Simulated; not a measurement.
# Energy, volume and coordination in SnGeP₆

These are results of DFT PBE, scalar-relativistic, plane waves, PAW, not measurements. Settings: cutoff 420 eV, Γ-centred meshes spaced at most about 0.3 Å⁻¹, and about 0.25 Å⁻¹ or finer for metals (2π included), Gaussian smearing. No spin polarisation.

Temperature and zero-point effects are left out. Rows are sorted by volume; energies count from the lowest form computed. Coordination counts P atoms around Ge and Sn (those within 1.25 times the shortest such distance or 1.15 times the sum of covalent radii; a plus sign parts nearer from farther groups).

```csv
row,form,source,atoms,coordination,V (Å³/atom),gap on mesh (eV),ΔE (meV/atom)
1,R3m,invented,8,"Sn 3+3, Ge 3+3",20.1,0,0
2,Cm,invented,8,"Sn 4, Ge 3+1",22.3,0,94
3,P-3m1,invented,16,"Sn 3+3, Ge 3",23.1,0,113
4,P3m1,invented,8,"Sn 3, Ge 3",23.3,0,129
5,P3m1,invented,8,"Sn 6+3, Ge 3",26.0,0,?
```

The cell of row 5:

```
Sn Ge P
1.0
     7.04933    0.00000    0.00000
    -3.52467    6.10490    0.00000
     0.00000    0.00000    4.83642
Sn Ge P
1 1 6
Direct
  0.33333 0.66667 0.53245
  0.66667 0.33333 0.19963
  0.16276 0.83724 0.18102
  0.16276 0.32552 0.18102
  0.67448 0.83724 0.18102
  0.48886 0.51114 0.97317
  0.48886 0.97772 0.97317
  0.02228 0.51114 0.97317
```

Question: How far above the lowest form does the open row lie?

Answer: 130 meV/atom, which puts it level, within the accuracy, with row 4, the highest in the table. Counting P atoms around Ge and Sn, row 5 has Sn 6+3, Ge 3 and the lowest form (row 1) has Sn 3+3, Ge 3+3. Row 5 and the lowest form (row 1) both hold P–P units of three or more atoms.

An observed structure of this formula, if there is one, may be missing.

The k mesh leaves some 4 meV/atom of noise in the energy of each metallic cell. No dispersion correction is applied, so the spacing and binding between layers, chains or molecules are poorly described (P3m1 at 23.3 Å³/atom), and this can change margins and order among such cells. Cells relaxed within their symmetry can be saddle points. Some candidate types were left out of the draw beforehand, so a known form may be missing.

Energy rises with volume from row 1 to row 4, then levels off: the much more open row 5 costs essentially no more than row 4. The loss of farther Ge–P contacts follows the same course, whereas Sn breaks the pattern, since its 6+3 environment in row 5 brings no stability. The number of contacts alone therefore does not set the energy.

In the printed cell, P forms puckered rings stacked along the axis with Sn between them, while Ge binds pyramidally to three separate rings. Such a ring, with two P–P bonds per atom, needs more electrons than divalent Sn and Ge can supply together. This suggests partly emptied P-based or lone-pair states, in keeping with the zero gap. In the compact form, the secondary contacts probably let lone-pair and P p states delocalise, as in the layered triphosphides of tin and germanium, though the missing dispersion also affects its lead. The ranking does not show whether SnGeP₆ is stable against separating into those binary phosphides.
